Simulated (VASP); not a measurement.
Runs of VASP 6.6.1 on YAs. The structure is cubic, space group F-43m (No. 216). Conventional cell: a = 6.471 Å, b = 6.471 Å, c = 6.471 Å, α = 90.00°, β = 90.00°, γ = 90.00°. Y (site symmetry -43m) has 4 As at 2.80 Å as nearest neighbours. As (site symmetry -43m) is surrounded by 4 Y at 2.80 Å. The cell comes from a database or a generator and needn't be the stable form of this composition.

```csv
task,cell,cutoff (eV),k mesh for the DOS,occupations for the DOS,gap on the mesh (eV),pressure (GPa)
relaxation of cell and atoms,relaxed from: cell and atoms relaxed from a first guess,600,-,-,1.63,0.0
single point,cell and atoms relaxed from a first guess,520,-,-,1.63,0.0
electric field gradients,"volume scaled by 0.96, crystal datasets",520,-,-,1.59,(a)
electric field gradients,as given,520,-,-,1.63,0.0
```

Alike in all rows: level PBE; potentials or basis VASP PAW PBE potentials, release 64 (Y_sv, As); no spin polarisation; k mesh 9 × 9 × 9; smearing fermi-dirac 0.03 eV.

Task: Estimate the missing entries.

Result: (a) 2.2.

Caveats: an odd mesh through Γ misses points on the zone boundary, where band edges often lie.

A k mesh can miss the band edges, and the runs leave out spin-orbit coupling on As, Y.

Cost: 4 timed runs behind this (inputs of 2 atoms) took 61 to 94 s of wall time each, on one MPI rank of AMD EPYC 7R43 (Zen 3). Among them: PBE single point, 85 s; PBE cell relaxation, 94 s. Launch command: `mpirun -np 1 vasp_std > vasp.out`. This isn't a like-for-like benchmark. The hosts were shared, so the times are rough.
